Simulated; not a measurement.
Method: DFT PBE, scalar-relativistic, plane waves, PAW, and for the lanthanide a 4f-in-core norm-conserving potential. All cells share a 690 eV cutoff and Γ-centred k meshes spaced at most about 0.3 Å⁻¹ (about 0.25 or finer for metals, 2π included). Collinear spin in cells that started with moments and kept them past the coarse steps, no spin elsewhere.

These are static total energies at zero pressure. All come from trial cells, and lower structures may exist.

Problem. These unrelaxed guesses for TmCoAu₃ are each relaxed within their symmetry. Order them by the energy at which they end, lowest first.
A.

```
Tm Co Au
1.0
     4.24910    0.00000    0.00000
     0.00000    4.24910    0.00000
     0.00000    0.00000    4.24910
Tm Co Au
1 1 3
Direct
  0.50000 0.50000 0.50000
  0.00000 0.00000 0.00000
  0.00000 0.50000 0.00000
  0.00000 0.00000 0.50000
  0.50000 0.00000 0.00000
```

B.

```
Tm Co Au
1.0
     4.35869    0.00000    0.00000
     0.00000    4.35869    0.00000
     0.00000    0.00000    4.35869
Tm Co Au
1 1 3
Direct
  0.50000 0.50000 0.50000
  0.00000 0.00000 0.00000
  0.50000 0.00000 0.50000
  0.00000 0.50000 0.50000
  0.50000 0.50000 0.00000
```

C.

```
Tm Co Au
1.0
     3.90130    0.00000    0.00000
     0.00000    3.90130    0.00000
     0.00000    0.00000    6.13133
Tm Co Au
1 1 3
Direct
  0.50000 0.50000 0.00000
  0.00000 0.00000 0.50000
  0.50000 0.00000 0.50000
  0.00000 0.50000 0.50000
  0.50000 0.50000 0.50000
```

Solution. A (ends in Pm-3m, antiperovskite type, 0 meV/atom), C (ends in P4/mmm, 0.45 eV/atom), B (ends in Pm-3m, antiperovskite type, 0.84 eV/atom). Even the lowest end lies +0.10 eV/atom against the elements.

These runs have no spin–orbit coupling, which can matter for Au. The magnetic state reached may not be the lowest. Cells relaxed within their symmetry can be saddle points. Some candidate types were left out of the draw beforehand, so a known form may be missing.

The lanthanide is trivalent by construction, without f bands, f moments or other valences. The reference runs of the other elements, and any phases without the lanthanide, used 420 eV, which shifts energies against them by under 10 meV/atom. The lanthanide's reference is the lowest of its hcp, dhcp and fcc cells.

Time and hardware: 3 of the runs behind this (PBE cell relaxation; inputs of 5 atoms) took 3.5 to 16 min of wall time each, on one thread of Intel Xeon at 2.7 GHz. Launch command: `dft run input.yaml --threads 1 --pin off --max-ram 2560MiB --backend cpu --events-out ev --progress --plain --runs-dir out`. The hosts were shared, and the program was a development build.
